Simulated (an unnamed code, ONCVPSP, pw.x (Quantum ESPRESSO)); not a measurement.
zirconium: does the ONCV potential hold in the solid?

- Element: zirconium
- Generator: ONCVPSP 4.0.1.1 (patched build)
- Type: optimised norm-conserving Vanderbilt (ONCV)
- Functional: PBE
- Relativity: scalar-relativistic
- Frozen core: [Kr]
- Valence charge: 4
- Reference configuration: 4d2 5s2
- Partial waves: 5s: rc 3.50 bohr, ncon 4, nbas 7, qcut 1.7 1/bohr, 3 projectors, debl 2.6 Ha; p scattering state at 0.06 Ha: rc 3.25 bohr, ncon 4, nbas 9, qcut 2.4 1/bohr, 2 projectors, debl 2.4 Ha; 4d: rc 2.50 bohr, ncon 3, nbas 8, qcut 5.2 1/bohr, 3 projectors, debl 2.6 Ha
- Local potential: polynomial inside 1.90 bohr (lpopt 5, dvloc0 0 Ha)
- Core correction: Teter function, parameters optimised by the program

In the p channel the program set the typed energies aside and used 0.050, 2.450 Ha.

Atomic tests: cutoffs needed: 10 Ha and 12 Ha (the cutoffs (Ha) at which the residual kinetic energy of the hardest occupied pseudo-wave falls to 1 and 0.1 mHa per electron) The cutoffs count occupied waves only; projector 2 of the p channel, the hardest unoccupied one, needs 28 Ha at the loose tolerance.; ghost test: no bound ghost flagged; GHOST(+) flagged for p at 57.4 eV, s at 81.5 eV; largest excitation error: -419 meV (all-electron minus pseudo) for 4d1 5s0, out of 4 test configurations.

Crystal test: fcc Zr in pw.x 7.5, no spin, 13³ k-points, Fermi–Dirac smearing 0.01 Ry, cutoffs 50/200 Ry. The reference is all-electron LAPW (unnamed code) with the same functional, mesh and smearing; V0 and B0 come from Birch–Murnaghan fits to the pressures at five volumes. Errors are pseudo minus all-electron; Δ is the rms difference of the E(V) curves that follow from these fits, minima aligned, over ±6 % about the mean V0. Mesh and smearing are coarse, so the numbers serve the comparison and aren't converged zero-temperature values; the lattice is a test structure that the element need not adopt.

```json
{"V (Å³/atom)": "22.068", "P all-electron (GPa)": "5.32", "P pseudo (GPa)": "2.01"}
{"V (Å³/atom)": "22.648", "P all-electron (GPa)": "2.68", "P pseudo (GPa)": "-0.48"}
{"V (Å³/atom)": "23.229", "P all-electron (GPa)": "0.31", "P pseudo (GPa)": "-2.71"}
{"V (Å³/atom)": "23.810", "P all-electron (GPa)": "-1.83", "P pseudo (GPa)": "-4.71"}
{"V (Å³/atom)": "24.390", "P all-electron (GPa)": "-3.75", "P pseudo (GPa)": "-6.50"}
```

All-electron: a0 = 4.534 Å (V0 = 23.31 Å³/atom), B0 = 89.0 GPa.

Pseudopotential: mean pressure error (GPa): -3.03; a0 (Å): 4.483; a0 error (%): -1.13; B0 error (%): +5.1; Δ (meV/atom): 15.4. The largest radius (3.50 bohr) exceeds half the bond length (3.03 bohr), so the spheres overlap, which is one possible source of error among others. This is a poor potential for the solid.

Q: At the middle volume, how do free energy and pressure move when the wave cutoff is lowered (ecutrho kept at four times it)?

A:

| cutoff (Ry) | shift of F (meV/atom) | shift of P (GPa) |
| --- | --- | --- |
| 22 | +14.3 | -0.78 |
| 30 | +0.7 | +0.01 |
| 40 | +0.2 | +0.00 |

The run at the middle volume (84 k-points, 7 iterations) took about 18 s on one core of a shared host (Neoverse-N1, 64 threads, 124 GiB, load 59).
